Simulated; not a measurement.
# Structure relaxation of Pd3Pt

These are results of DFT PBE, scalar-relativistic, plane waves, PAW, not measurements. Cutoff 420 eV, Γ-centred k mesh, Gaussian smearing, no spin polarisation in the final step.

Pd3Pt was placed on the BiF3 (D0_3) structure type (Fm-3m, No. 225), with Pt in place of Bi, Pd in place of F, at a guessed volume.

```
Pd Pt
1.0
     0.00000    3.21090    3.21090
     3.21090    0.00000    3.21090
     3.21090    3.21090    0.00000
Pd Pt
3 1
Direct
  0.50000 0.50000 0.50000
  0.25000 0.25000 0.25000
  0.75000 0.75000 0.75000
  0.00000 0.00000 0.00000
```

Steps on the 6×6×6 mesh (4 atoms). 5 of 5 steps are shown, and the free energy counts from the last. Trial steps that were taken back and renewals of the plane-wave basis can be among the rows.

| step | ΔF (meV/atom) | V (Å³/atom) | P (GPa) |
| --- | --- | --- | --- |
| 1 | 34.6 | 16.55 | -9.94 |
| 2 | 63.2 | 14.30 | 18.54 |
| 3 | 0.7 | 15.69 | -2.05 |
| 4 | -0.5 | 15.51 | -0.03 |
| 5 | 0.0 | 15.51 | 0.01 |

A final relaxation ran on a 12×12×12 mesh. The relaxed crystal, Fm-3m (No. 225):

Space group Fm-3m (No. 225). a = 6.283 Å, b = 6.283 Å, c = 6.283 Å, α = 90.00°, β = 90.00°, γ = 90.00°
| atom | site | symmetry | x | y | z |
| --- | --- | --- | --- | --- | --- |
| Pd | 4b | m-3m | 0.5000 | 0.0000 | 0.0000 |
| Pd | 8c | -43m | 0.2500 | 0.7500 | 0.7500 |
| Pt | 4a | m-3m | 0.0000 | 0.0000 | 0.0000 |

For Pd3Pt, the volume per atom is 15.50 Å³, the density is 13.77 g/cm³ and the energy over the elements is 0.05 eV/atom. The gap on the 12×12×12 mesh is 0 eV (a metal).

The zero of energy is the elements' standard structures at the same level; no fitted shifts are applied.

The final run used a 12×12×12 mesh on its 4-atom cell and 0.10 eV smearing. The k mesh leaves about 4 meV/atom of noise in metals. Spin–orbit coupling is left out.

A structure relaxed within its symmetry needn't be a true minimum.

Cost: 3 runs of about 0.95 core-minutes in all, on Arm Neoverse V1 (shared hosts).